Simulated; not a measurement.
Level of theory: DFT PBE, scalar-relativistic, plane waves, PAW. All cells share a 420 eV cutoff and Γ-centred k meshes spaced at most about 0.3 Å⁻¹ (about 0.25 or finer for metals, 2π included). No spin polarisation.

All energies are static (0 K, no zero-point motion).

Compare these two cells of Ge2Sb2Se, each relaxed at this level.

A.

```yaml
crystal:
  lattice:
    - [6.02614, -3.61469, 0.00000]
    - [6.02614, 3.61469, 0.00000]
    - [0.00000, 0.00000, 6.92060]
  atoms:
    - { symbol: Ge, position: [0.31071, 0.01230, 0.21435] }
    - { symbol: Ge, position: [0.98770, 0.68929, 0.21435] }
    - { symbol: Ge, position: [0.01230, 0.31071, 0.71435] }
    - { symbol: Ge, position: [0.68929, 0.98770, 0.71435] }
    - { symbol: Sb, position: [0.93136, 0.34593, 0.32744] }
    - { symbol: Sb, position: [0.65407, 0.06864, 0.32744] }
    - { symbol: Sb, position: [0.06864, 0.65407, 0.82744] }
    - { symbol: Sb, position: [0.34593, 0.93136, 0.82744] }
    - { symbol: Se, position: [0.30622, 0.69378, 0.35341] }
    - { symbol: Se, position: [0.69378, 0.30622, 0.85341] }
```

B.

```yaml
crystal:
  lattice:
    - [2.04997, 1.18355, 8.46871]
    - [-2.04997, 1.18355, 8.46871]
    - [0.00000, -2.36710, 8.46871]
  atoms:
    - { symbol: Ge, position: [0.60361, 0.60361, 0.60361] }
    - { symbol: Ge, position: [0.39639, 0.39639, 0.39639] }
    - { symbol: Sb, position: [0.20546, 0.20546, 0.20546] }
    - { symbol: Sb, position: [0.79454, 0.79454, 0.79454] }
    - { symbol: Se, position: [0.00000, 0.00000, 0.00000] }
```

Question: Which would you expect to be lower, and how large is the difference?

Answer: A is lower, by 77 meV/atom. A has space group Cmc2_1 (No. 36), 30.1 Å³/atom and no gap on its mesh; B has space group R-3m (No. 166), 24.7 Å³/atom and no gap. Counting Ge or Sb atoms around Se (for each partner element, those within 1.25 times its shortest distance or 1.15 times the sum of covalent radii, where it is the nearest in units of that sum or under 1.3; the shortest distance is added where it exceeds 1.18 times the sum of covalent radii), A has Se 2 and B has Se 6 from 2.9 Å. The lower one is the more open, so pressure narrows the difference. Both come from invented guesses.

These runs have no spin–orbit coupling, which can matter for Sb. The zero gap of R-3m may come from the functional, which often closes small gaps. Cells relaxed within their symmetry can be saddle points.
